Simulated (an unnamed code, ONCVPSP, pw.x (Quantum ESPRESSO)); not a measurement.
**Equation-of-state test of one ONCV potential (hydrogen)**

| Quantity | Value |
| --- | --- |
| Element | H (Z = 1) |
| Generator | ONCVPSP 4.0.1 |
| Type | optimised norm-conserving Vanderbilt (ONCV) |
| Functional | PBEsol |
| Relativity | scalar-relativistic |
| Frozen core | none |
| Valence charge | 1 |
| Reference configuration | 1s1 |
| Partial waves | 1s: rc 1.15 bohr, ncon 4, nbas 8, qcut 6.2 1/bohr, 1 projector; p scattering state at 0.13 Ha: rc 1.00 bohr, ncon 3, nbas 7, qcut 8.9 1/bohr, 2 projectors, debl 1 Ha |
| Local potential | polynomial inside 0.90 bohr (lpopt 5, dvloc0 6 Ha) |
| Core correction | none |

Atomic tests: cutoffs needed: 14 Ha and 21 Ha (the cutoffs (Ha) at which the residual kinetic energy of the hardest occupied pseudo-wave falls to 1 and 0.1 mHa per electron); ghost test: no bound ghost flagged; no localised positive-energy state flagged.

Crystal test: bcc H in pw.x 7.5, no spin, 18³ k-points, Fermi–Dirac smearing 0.01 Ry, cutoffs 50/200 Ry. The lattice is a test structure that the element need not adopt, and mesh and smearing are coarse.

pw.x input:

```
&control
  calculation='scf', prefix='x', pseudo_dir='./', outdir='./tmp', tstress=.true., disk_io='none'
/
&system
  ibrav=0, nat=1, ntyp=1, ecutwfc=50, ecutrho=200, nbnd=7,
  occupations='smearing', smearing='fd', degauss=0.01
/
&electrons
  conv_thr=1e-09, mixing_beta=0.4, electron_maxstep=70
/
ATOMIC_SPECIES
H 1.0 H.UPF
CELL_PARAMETERS angstrom
  -0.90623246 0.90623246 0.90623246
  0.90623246 -0.90623246 0.90623246
  0.90623246 0.90623246 -0.90623246
ATOMIC_POSITIONS crystal
H 0.0000 0.0000 0.0000
K_POINTS automatic
18 18 18 0 0 0
```

```bash
pw.x < H.scf.in > H.scf.out
```

**Question.** How does the run end?

**Answer.** It converges; the pressure is -1.39 GPa against -2.42 GPa from all-electron LAPW.  The log shows:

```
Message from routine setup:
     using ibrav=0 with symmetry is DISCOURAGED, use correct ibrav instead
     lattice parameter (alat)  =       2.9662  a.u.
     unit-cell volume          =      20.0898 (a.u.)^3
     number of electrons       =         1.00
     number of Kohn-Sham states=            7
     kinetic-energy cutoff     =      50.0000  Ry
     charge density cutoff     =     200.0000  Ry
     scf convergence threshold =      1.0E-09
     Exchange-correlation= PBESOL
     number of k points=   195  Fermi-Dirac smearing, width (Ry)=  0.0100
     iteration #  1     ecut=    50.00 Ry     beta= 0.40
     total energy              =      -1.06927664 Ry
     estimated scf accuracy    <       0.00000093 Ry
     iteration #  2     ecut=    50.00 Ry     beta= 0.40
     total energy              =      -1.06927747 Ry
     estimated scf accuracy    <       0.00000034 Ry
     iteration #  3     ecut=    50.00 Ry     beta= 0.40
     the Fermi energy is     3.8309 ev
!    total energy              =      -1.06927748 Ry
     estimated scf accuracy    <          8.6E-12 Ry
     smearing contrib. (-TS)   =      -0.00043561 Ry
     The total energy is F=E-TS. E is the sum of the following terms:
     one-electron contribution =       0.63693311 Ry
     hartree contribution      =       0.01640203 Ry
     xc contribution           =      -0.65964642 Ry
     ewald contribution        =      -1.06253059 Ry
     convergence has been achieved in   3 iterations
          total   stress  (Ry/bohr**3)                   (kbar)     P=      -13.93
     Message from routine punch:
     Nothing written, as per user request (disk_io='none')
```

One of the runs behind this, made with ONCVPSP, took 1.2 s on one thread of AMD EPYC 9R45. The command was `oncvpsp.x < H.dat > H.out`. The machine was shared with other jobs.
